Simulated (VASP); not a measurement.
# Sr, stacking-fault energies: which settings are enough?

Sr, Fm-3m (no. 225), 4 atoms in the cell. PBE, tilted supercell; PAW potentials Sr_sv (PBE set). VASP 6.6.1.

Wanted: fault energies within 12 mJ/m².

Slip plane: (111); Slip vector: 1/6<112>.

The series start from k-point spacing (1/Å): 0.25; Cutoff (eV): 290; Smearing width (eV): 0.15; Layers: 6. Each series keeps the choices made before it, and each single choice may use up half of a tolerance. Times cover all steps of a run.

## k-point spacing (1/Å)

| k-point spacing (1/Å) | Fault energies, largest deviation (mJ/m²) |
|---|---|
| 0.45 | 8 |
| 0.25 | 4 |
| 0.16 (reference) | 0 |

Chosen: 0.25, the loosest value from which every tighter one stays within half of the tolerance.

## Cutoff (eV)

| Cutoff (eV) | Fault energies, largest deviation (mJ/m²) | Time (s) |
|---|---|---|
| 190 | 1 | 231 |
| 290 | 0 | 373 |
| 370 (reference) | 0 | 586 |

Chosen: 190.

## Smearing width (eV)

| Smearing width (eV) | Fault energies, largest deviation (mJ/m²) |
|---|---|
| 0.4 | 11 |
| 0.15 | 2 |
| 0.05 (reference) | 0 |

Chosen: 0.15.

## Layers

| Layers | Fault energies, largest deviation (mJ/m²) |
|---|---|
| 4 | 3 |
| 6 | 2 |
| 10 (reference) | 0 |

Chosen: 4.

## All choices together

| Input | Fault energies, largest deviation (mJ/m²) |
|---|---|
| unrelaxed, coarse mesh (naive) | 7 |
| chosen settings | 4 |
| reference settings throughout | 0 |

The tolerance is met.

Values of the reference run: Fault energies: 0, 17.94, 33.1, 23.27, 7.002 mJ/m².

## The input

INCAR.step1:
```
PREC = Accurate ; ENCUT = 350
EDIFF = 1E-7 ; ISMEAR = 1
SIGMA = 0.15 ; ALGO = Normal
LREAL = F ; LASPH = T
NELM = 100 ; LWAVE = F
LCHARG = F ; IBRION = 2
NSW = 30 ; ISIF = 3
EDIFFG = -0.005 ; KPAR = 4
```

INCAR.step2:
```
PREC = Accurate ; ENCUT = 190
EDIFF = 1E-6 ; ISMEAR = 1
SIGMA = 0.15 ; ALGO = Normal
LREAL = F ; LASPH = T
NELM = 100 ; LWAVE = F
LCHARG = F ; KPAR = 4
NCORE = 1
```

INCAR.step3, as INCAR.step2 but for:
```
+ IBRION = 2
+ NSW = 20
+ EDIFFG = -0.02
```

KPOINTS.step1:
```
k-points
0
Gamma
  9 9 9
```

KPOINTS.step2:
```
Automatic mesh
0
Gamma
  7 7 2
  0 0 0
```

POSCAR.step1:
```
Sr
1.0
    0.0000000000      3.0423500000      3.0423500000
    3.0423500000      0.0000000000      3.0423500000
    3.0423500000      3.0423500000      0.0000000000
Sr
1
Direct
    0.0000000000      0.0000000000      0.0000000000
```

POSCAR.step2:
```
Sr
1.0
    3.0127032396     -3.0127032396      0.0000000000
    0.0000000000      3.0127032396     -3.0127032396
    9.0381097187      9.0381097187      6.0254064791
Sr
4
Direct
    0.2500000000      0.5000000000      0.1250000000
    0.5000000000      0.0000000000      0.3750000000
    0.7500000000      0.5000000000      0.6250000000
    0.0000000000      0.0000000000      0.8750000000
```

POSCAR.step3:
```
Sr
1.0
    3.0127032396     -3.0127032396      0.0000000000
    0.0000000000      3.0127032396     -3.0127032396
    8.5359925121      9.2891683220      6.2764650824
Sr
4
Selective dynamics
Direct
    0.2708333330      0.5104166670      0.1250000000  F F T
    0.5625000000      0.0312500000      0.3750000000  F F T
    0.8541666670      0.5520833330      0.6250000000  F F T
    0.1458333330      0.0729166670      0.8750000000  F F T
```

POSCAR.step4:
```
Sr
1.0
    3.0127032396     -3.0127032396      0.0000000000
    0.0000000000      3.0127032396     -3.0127032396
    8.0338753055      9.5402269253      6.5275236857
Sr
4
Selective dynamics
Direct
    0.2916666670      0.5208333330      0.1250000000  F F T
    0.6250000000      0.0625000000      0.3750000000  F F T
    0.9583333330      0.6041666670      0.6250000000  F F T
    0.2916666670      0.1458333330      0.8750000000  F F T
```

POSCAR.step5:
```
Sr
1.0
    3.0127032396     -3.0127032396      0.0000000000
    0.0000000000      3.0127032396     -3.0127032396
    7.5317580989      9.7912855286      6.7785822890
Sr
4
Selective dynamics
Direct
    0.3125000000      0.5312500000      0.1250000000  F F T
    0.6875000000      0.0937500000      0.3750000000  F F T
    0.0625000000      0.6562500000      0.6250000000  F F T
    0.4375000000      0.2187500000      0.8750000000  F F T
```

POSCAR.step6:
```
Sr
1.0
    3.0127032396     -3.0127032396      0.0000000000
    0.0000000000      3.0127032396     -3.0127032396
    7.0296408923     10.0423441319      7.0296408923
Sr
4
Selective dynamics
Direct
    0.3333333330      0.5416666670      0.1250000000  F F T
    0.7500000000      0.1250000000      0.3750000000  F F T
    0.1666666670      0.7083333330      0.6250000000  F F T
    0.5833333330      0.2916666670      0.8750000000  F F T
```

Commands (each step's output is kept before the next begins):
```
cat potpaw_PBE.64/Sr_sv/POTCAR > POTCAR
cp INCAR.step1 INCAR
cp KPOINTS.step1 KPOINTS
cp POSCAR.step1 POSCAR
mpirun -np 4 vasp_std > vasp.out
rm WAVECAR CHG
cp INCAR.step2 INCAR
cp KPOINTS.step2 KPOINTS
cp POSCAR.step2 POSCAR
mpirun -np 4 vasp_std > vasp.out
rm WAVECAR CHG
cp INCAR.step3 INCAR
cp POSCAR.step3 POSCAR
mpirun -np 4 vasp_std > vasp.out
rm WAVECAR CHG
cp POSCAR.step4 POSCAR
mpirun -np 4 vasp_std > vasp.out
rm WAVECAR CHG
cp POSCAR.step5 POSCAR
mpirun -np 4 vasp_std > vasp.out
rm WAVECAR CHG
cp POSCAR.step6 POSCAR
mpirun -np 4 vasp_std > vasp.out
```

The naive input happens to agree within the tolerance here, in 54 s.

Limits: the atoms relax along the third lattice vector alone, which leans a little with the slip; the slip tilts the cell and so moves its k mesh: in metals the stable fault's energy is sure to about 30 mJ/m² alone, so a small one isn't resolved.

The chosen input took VASP 6.6.1 170 s on 4 cores (Intel Xeon Platinum 8259CL @ 2.50GHz (Skylake/Cascade Lake)), a shared host.

## An input that fails: tetrahedra on too few k points

VASP's message: IBZKPT: tetrahedron method fails for NKPT<4. NKPT = 1.

Changes against the starting input:
```
(step 2)
- ISMEAR = 1
+ ISMEAR = -5
(KPOINTS.step2)
-  7 7 2
+  1 1 1
```
